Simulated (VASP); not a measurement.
**ZnO: single point with PBE+D3(BJ)**

Slab: ZnO, a slab with vacuum.

```
Zn O
1.0
     3.27074    0.00000    0.00000
    -1.63537    2.83254    0.00000
     0.00000    0.00000   28.00000
Zn O
1 1
Direct
  0.33333 0.66667 0.50000
  0.66667 0.33333 0.50000
```

The cell was built by a generator and needn't be a form met in nature.

```yaml
Program: VASP 6.6.1
Task: single point
Functional: PBE
Dispersion: D3(BJ)
Potentials_or_basis: VASP PAW PBE potentials, release 64 (Zn, O)
Cutoff: 520 eV
k_mesh: 9 × 9 × 1
Occupations: gaussian, width 0.1 eV
Spin: no spin polarisation
```

```json
{"Band gap on the k mesh": "1.66 eV, direct", "Dispersion energy per atom": "-0.082 eV"}
```

Levels at points of the mesh, in eV from the valence-band top:
| k point | band 6 | band 7 | band 8 | band 9 | band 10 | band 11 | band 12 | band 13 |
| --- | --- | --- | --- | --- | --- | --- | --- | --- |
| (0.00, 0.00, 0.00) | -4.77 | -2.58 | 0.00 | 0.00 | 1.66 | 4.44 | 5.09 | 5.36 |

It took 45 s on 1 thread of AMD EPYC 9R45 96-Core Processor (Zen 5), with other jobs on the host, peak memory 0.33 GiB.
